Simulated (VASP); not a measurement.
# SiCl₂: screened Coulomb integrals of an active space by constrained RPA

SiCl₂, molecule in box, 3 atoms in the cell. PBE, constrained RPA for the effective Coulomb interaction; PAW potentials Cl_GW, Si_GW (PBE set).

Target states: HOMO-1 to LUMO+1; Empty bands asked for: 150; Cutoff of the response function (eV): 100.

## Input

INCAR.step1:
```
SYSTEM = SiCl2
ENCUT = 350
PREC = Accurate
ISMEAR = -1
SIGMA = 0.02
LASPH = .True.
EDIFF = 1E-7
GGA = PE
ALGO = Normal
NELM = 150
LWAVE = .True.
LCHARG = .False.
```

INCAR.step2, as INCAR.step1 but for:
```
- ALGO = Normal
- NELM = 150
+ ALGO = Exact
+ NELM = 1
+ NBANDS = 159
+ LOPTICS = .True.
```

INCAR.step3:
```
ENCUT = 350 ; PREC = Accurate
ISMEAR = -1 ; SIGMA = 0.02
LASPH = T ; GGA = PE
ALGO = CRPA ; NBANDS = 160
ENCUTGW = 100 ; PRECFOCK = Fast
LOCALIZED_BASIS = BLOCH ; LWAVE = F
LCHARG = F ; NCRPA_BANDS = 8 9 10 11
NTARGET_STATES = 8 9 10 11
```

KPOINTS:
```
k-points
0
Gamma
  1 1 1
```

POSCAR:
```
SiCl2
1.0
    6.7500000000      0.0000000000      0.0000000000
    0.0000000000      8.7000000000      0.0000000000
    0.0000000000      0.0000000000      6.2600000000
Cl Si
2 1
Direct
    0.5652888900      0.6837471300      0.5607028800
    0.5923259300      0.3162528700      0.5201278000
    0.4076740700      0.4982068900      0.4392971200
```

Commands (each step's output is kept before the next begins):
```
cat potpaw_PBE.64/Cl_GW/POTCAR potpaw_PBE.64/Si_GW/POTCAR > POTCAR
cp INCAR.step1 INCAR
mpirun -np 4 vasp_std > vasp.out
cp INCAR.step2 INCAR
mpirun -np 4 vasp_std > vasp.out
cp INCAR.step3 INCAR
mpirun -np 4 vasp_std > vasp.out
```

## Result

- Screened Coulomb integral, mean over all pairs of target states (eV): 5.88
- Bare Coulomb integral, mean over all pairs (eV): 7.78
- Screened exchange between different states, mean (eV): 0.31
- Bare exchange between different states, mean (eV): 0.49

Target levels:

| Band | Energy (eV) | Occupation |
|---|---|---|
| 8 | -6.31 | 1.00 |
| 9 | -5.22 | 1.00 |
| 10 | -2.14 | 0.00 |
| 11 | 0.35 | 0.00 |

Screened density-density integrals (eV):

| Band | 8 | 9 | 10 | 11 |
|---|---|---|---|---|
| 8 | 7.00 | 5.71 | 5.51 | 5.20 |
| 9 | 5.71 | 6.63 | 6.25 | 5.77 |
| 10 | 5.51 | 6.25 | 6.73 | 5.58 |
| 11 | 5.20 | 5.77 | 5.58 | 5.64 |

Screened exchange integrals (eV):

| Band | 8 | 9 | 10 | 11 |
|---|---|---|---|---|
| 8 | 7.00 | 0.23 | 0.06 | 0.12 |
| 9 | 0.23 | 6.63 | 0.57 | 0.65 |
| 10 | 0.06 | 0.57 | 6.73 | 0.22 |
| 11 | 0.12 | 0.65 | 0.22 | 5.64 |

Bare density-density integrals (eV):

| Band | 8 | 9 | 10 | 11 |
|---|---|---|---|---|
| 8 | 9.96 | 7.33 | 6.85 | 6.50 |
| 9 | 7.33 | 9.07 | 8.47 | 7.74 |
| 10 | 6.85 | 8.47 | 9.31 | 7.47 |
| 11 | 6.50 | 7.74 | 7.47 | 7.44 |

Limits: another level lies only 0.04 eV from the targets, so small changes of the settings can swap it in; the molecule sits in a small periodic box, whose images bear on all the integrals, and no larger one was tried.

VASP 6.6.1 took 246 s on 4 cores (AMD EPYC 7R43 (Zen 3)), a shared host.
